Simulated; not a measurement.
CoBr4: phonons across the zone

All numbers below come from an electronic-structure code, DFT PBE, scalar-relativistic, plane waves, PAW. Cutoff 420 eV, 6×6×10 k-points (Γ-centred), Gaussian smearing of 0.10 eV. No spin polarisation. Phonons by linear response, acoustic sum rule imposed.

Equilibrium structure at this level:
```
Co Br
1.0
     5.50699   -4.30172    0.00000
     5.50699    4.30172    0.00000
     0.00000    0.00000    3.34273
Co Br
1 4
Cartesian
  5.5070 0.0000 1.6714
  5.5070 -2.3825 1.6714
  3.8031 0.0000 0.0000
  7.2108 0.0000 0.0000
  5.5070 2.3825 1.6714
```

The cell was found from a structure generator's guess, not taken from experiment. In a metal, frequencies and elastic constants depend on the k mesh and the smearing, soft modes and shear constants most. Some empty bands missed the eigensolver's threshold. The q mesh is coarse, so values between its points are rough. No dispersion correction is applied, so modes and constants that involve weak contacts between layers, chains or molecules come out too soft.

Force constants from linear response on a 1×1×2 q mesh.

Path: Γ–Y–C0 | SIGMA0–Γ–Z–A0 | E0–T–Y | Γ–S–R–Z–T. Only the points of the 1×1×2 mesh were computed; the rest is interpolation, which is rough on so few points. On the mesh no mode is imaginary. Distance along the path (Å⁻¹), then the branches (cm⁻¹, negative for imaginary):
```
0.000  0 0 0 5 80 102 109 118 138 145 148 183 247 270 271
0.143  0 0 0 5 80 102 109 118 138 145 148 183 247 270 271
0.285  0 0 0 5 80 102 109 118 138 145 148 183 247 270 271
0.428  0 0 0 5 80 102 109 118 138 145 148 183 247 270 271
0.571  0 0 0 5 80 102 109 118 138 145 148 183 247 270 271
0.606  -12 -3 7 13 80 102 109 118 137 145 148 183 247 270 271
0.642  -16 -6 14 18 81 102 109 118 136 146 148 182 247 270 271
0.677  -20 -9 21 22 82 101 109 118 134 146 148 182 248 270 271
0.713  -23 -12 25 27 82 101 108 119 132 147 148 181 248 270 271
0.786  -26 -17 30 39 84 99 108 120 128 148 149 180 249 270 271
0.933  -29 -20 35 50 86 97 107 121 122 148 150 179 249 270 271
1.080  -27 -17 31 40 84 99 108 120 128 148 149 180 249 270 271
1.227  -17 -7 14 18 81 102 109 118 136 146 148 182 247 270 271
1.418  -6 14 15 23 81 103 111 118 137 145 148 182 245 270 272
1.653  -16 37 42 57 83 108 115 124 134 144 152 178 230 269 279
1.888  -18 58 59 70 85 109 120 128 143 144 154 177 207 268 287
2.123  9 67 73 74 83 102 121 135 142 149 150 186 190 267 292
2.314  17 66 72 77 84 100 120 138 142 148 148 186 190 267 293
2.461  26 62 67 82 94 100 122 137 138 142 148 185 195 267 293
2.608  32 60 63 83 100 102 123 129 138 141 148 185 196 267 293
2.755  26 62 67 82 93 100 122 138 138 142 148 185 194 267 293
2.829  21 64 70 79 87 100 121 138 142 144 148 186 192 267 293
2.864  19 66 72 78 85 100 121 138 142 146 148 186 191 267 293
2.900  17 66 72 77 84 100 120 138 142 148 148 187 190 267 293
2.935  15 67 73 77 82 100 120 138 142 148 149 187 189 267 293
2.971  15 68 73 76 82 100 120 138 142 148 149 188 188 267 293
3.206  -13 64 67 72 85 105 124 128 143 148 152 182 197 267 290
3.441  -18 48 52 66 84 112 113 131 135 144 153 176 218 268 283
3.676  -11 26 29 43 82 105 116 116 136 144 150 180 239 269 275
3.911  0 0 0 5 80 102 109 118 138 145 148 183 247 270 271
3.969  -13 -4 9 15 81 102 109 118 137 145 148 183 247 270 271
4.085  -22 -12 25 26 82 101 108 119 133 147 148 182 248 270 271
4.200  -27 -17 31 41 84 99 108 120 127 148 149 180 249 270 271
4.316  -29 -20 34 49 86 98 107 121 123 148 150 179 249 270 271
4.492  -26 8 37 49 87 98 108 120 123 148 150 178 247 269 272
4.726  28 39 50 50 94 105 117 118 129 145 152 172 233 269 279
4.962  29 50 61 66 100 111 119 124 136 143 153 172 212 268 287
5.197  31 59 63 80 102 102 125 128 134 142 150 183 198 267 292
5.372  31 60 64 83 100 101 123 130 138 141 148 185 196 267 293
5.488  27 62 67 82 94 100 122 136 138 142 148 185 195 267 293
5.604  20 64 70 79 87 100 121 138 142 144 148 186 192 267 293
5.719  16 67 73 77 83 100 120 138 142 148 149 187 189 267 293
5.849  15 68 73 76 82 100 120 138 142 148 149 188 188 267 293
5.991  15 68 73 76 82 100 120 138 142 148 149 188 188 267 293
6.134  15 68 73 76 82 100 120 138 142 148 149 188 188 267 293
6.277  15 68 73 76 82 100 120 138 142 148 149 188 188 267 293
```

The PBE phonon run behind this took 1.7 min of wall time on 3 threads of Intel Xeon 6975P-C (Granite Rapids), with a peak memory of 1.5 GiB. The command was `dft run input.yaml --threads 3 --pin off --max-ram 7680MiB --backend cpu --events-out ev --progress --plain --runs-dir out`. The host was shared with other jobs. The program was a development build.
